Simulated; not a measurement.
# Polymorphs of NaC3

Method: DFT PBE, scalar-relativistic, plane waves, PAW. All cells share a 420 eV cutoff and Γ-centred k meshes spaced at most about 0.3 Å⁻¹ (about 0.25 or finer for metals, 2π included). No spin polarisation.

Energies over the elements count from the elements' standard structures at the same level, with no fitted energy shifts.

All energies are static (0 K, no zero-point motion). Larger cells and other orderings weren't all tried, so the list isn't exhaustive. The reference form of C is held partly by dispersion forces, which this level lacks.

Invented guesses were relaxed alike, and ends that match in structure were merged. ΔE counts from the first row. Coordination counts C atoms around Na (those within 1.25 times the shortest such distance or 1.15 times the sum of covalent radii; a plus sign parts nearer from farther groups; the shortest distance is added where it is long for a bond). The ends were matched against large subsets of the Crystallography Open Database and the Materials Project, so a missing match doesn't prove that a structure is unreported.

```csv
#,reached from,type and space group,atoms,Å³/atom,coordination,ΔE (meV/atom),gap on mesh (eV),in databases
1,"Na between graphite sheets, stage 1",P6/mmm (No. 191),8,10.2,Na 12 from 2.9 Å,0,0.00,no match
2,AlF3 type (R-3c),R-3c (No. 167),8,14.9,Na 6,1326,0.00,no match
3,TmCd3 type (Cmcm),Cmcm (No. 63),8,12.2,Na 8+2,1489,0.00,no match
```

The lowest: Space group P6/mmm (No. 191), hexagonal, a = 4.377 Å, c = 4.939 Å. Around Na lie 3 Na at 2.53 Å and 12 C at 2.87 Å; around C lie 3 C at 1.46 Å, 6 C at 2.53 Å and 4 Na at 2.87 Å. Its energy over the elements is +0.25 eV/atom. The separate elements lie lower, so it is unstable against them. An observed structure of this formula, if there is one, may be missing.

```xyz
8
Lattice="4.3773 0.0000 0.0000 -2.1886 3.7908 0.0000 0.0000 0.0000 4.9385" Properties=species:S:1:pos:R:3 pbc="T T T"
Na    0.0000    2.5272    2.4693
Na    2.1886    1.2636    2.4693
C    -1.4592    2.5275    0.0000
C     2.9185    0.0000    0.0000
C     0.7294    1.2634    0.0000
C     1.4592    2.5275    0.0000
C     1.4588    0.0000    0.0000
C    -0.7294    1.2634    0.0000
```

The second: Space group R-3c (No. 167), trigonal, a = 5.264 Å, c = 14.940 Å. Na has 6 C at 2.68 Å; C is surrounded by 2 C at 1.41 Å and 2 Na at 2.68 Å. Counting C atoms around Na, the first has Na 12 from 2.9 Å and the second has Na 6. The first holds C–C nets (shortest 1.46 Å); the second holds C–C units of three or more atoms (shortest 1.41 Å). Cells relaxed within their symmetry can be saddle points.

```yaml
crystal:
  lattice:
    - [2.63211, 1.51965, 4.97992]
    - [-2.63211, 1.51965, 4.97992]
    - [0.00000, -3.03930, 4.97992]
  atoms:
    - { symbol: Na, position: [0.50000, 0.50000, 0.50000] }
    - { symbol: Na, position: [0.00000, 0.00000, 0.00000] }
    - { symbol: C, position: [0.90435, 0.59565, 0.75000] }
    - { symbol: C, position: [0.75000, 0.90435, 0.59565] }
    - { symbol: C, position: [0.59565, 0.75000, 0.90435] }
    - { symbol: C, position: [0.09565, 0.40435, 0.25000] }
    - { symbol: C, position: [0.25000, 0.09565, 0.40435] }
    - { symbol: C, position: [0.40435, 0.25000, 0.09565] }
```

Some structure types and database cells were kept out of the candidates from the start, so a known form may be missing.
